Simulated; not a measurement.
BeTe (zincblende) under strain

BeTe (zincblende), relaxed with r2SCAN. Space group F-43m (No. 216), cubic; a = 5.657 Å in the conventional setting, 22.63 Å³ an atom. Be is surrounded by 4 Te at 2.45 Å; Te is surrounded by 4 Be at 2.45 Å.

The axes x, y and z are those of this cell:
```
Be Te
1.0
     0.00000    2.82862    2.82862
     2.82862    0.00000    2.82862
     2.82862    2.82862    0.00000
Be Te
1 1
Direct
  0.00000 0.00000 0.00000
  0.25000 0.25000 0.25000
```

Unstrained: With PBE the valence top lies at Γ and the conduction bottom at X, 2.020 eV higher; the smallest vertical gap, at Γ, is 3.639 eV. r2SCAN gives an indirect gap of 2.375 eV, from Γ to X; the least direct gap is 4.040 eV at Γ. With HSE06 the valence top lies at Γ and the conduction bottom at X, 2.695 eV higher; the smallest vertical gap, at Γ, is 4.482 eV. Meshes: PBE 8×8×8, r2SCAN 8×8×8, HSE06 6×6×6. Strains are changes of length per length. After each strain the atoms were relaxed again with r2SCAN within the symmetry that the strain leaves, so tilts or polar shifts that break it weren't tested; points keep the names that they have in the unstrained zone. No spin polarisation and no zero-point or thermal motion.

Changes of the least gap in eV (an overlap counts as a negative gap):

| strain | volume change (%) | space group | PBE | r2SCAN | HSE06 | energy rise, r2SCAN (meV/atom) |
| --- | --- | --- | --- | --- | --- | --- |
| uniaxial +1.03 % along [111] | +1.0 | R3m | -0.003 | -0.005 | -0.004 | 1.0 |
| isotropic -3.34 % on every length | -9.7 | F-43m | -0.262 | -0.265 | -0.277 | 46.4 |
| uniaxial +2.3 % along x | +2.3 | I-4m2 | -0.036 | -0.040 | -0.038 | 3.7 |

Uniaxial +1.03 % along [111], other directions held. HSE06: the gap goes from 2.695 to 2.691 eV (-0.004 eV); with r2SCAN the top three valence levels at Γ, degenerate before, become 2+1 from the top over 78 meV. Stress change with r2SCAN, compression positive: xx -0.59, yy -0.59, zz -0.59, xy -0.35, xz -0.35, yz -0.35 GPa.

Isotropic -3.34 % on every length. HSE06: the gap goes from 2.695 to 2.418 eV (-0.277 eV). Stress change with r2SCAN, compression positive: xx +7.38, yy +7.38, zz +7.38 GPa. For HSE06, dE_g/d ln V = 2.7 eV over this step.

Uniaxial +2.3 % along x, other directions held. HSE06: the gap goes from 2.695 to 2.657 eV (-0.038 eV); with r2SCAN the top three valence levels at Γ, degenerate before, become 2+1 from the top over 128 meV. Stress change with r2SCAN, compression positive: xx -2.27, yy -0.80, zz -0.80 GPa.

Spin-orbit coupling is left out, which matters wherever the heavy atoms make up the band edges.

The meshes of the hybrids are coarse, so their gaps aren't converged to the digits shown.

The splittings at Γ are without spin-orbit coupling, which regroups them where it is of like size or larger.

Wall-clock times with 2 atoms in the input: PBE single point (4 runs), 0.66 to 1.6 s each; r2SCAN single point (4 runs), 1.3 to 2.8 s each; HSE06 single point (4 runs), 21 to 55 s each. They ran on 4 threads of Arm Neoverse N1 (where recorded). Launch command of the longest: `dft run input.yaml --threads 4 --pin off --max-ram 4608MiB --backend cpu --events-out ev --progress --plain --runs-dir out`. Each time covers all that its run computed. Some hosts were shared, so the times are rough. The program was a development build.
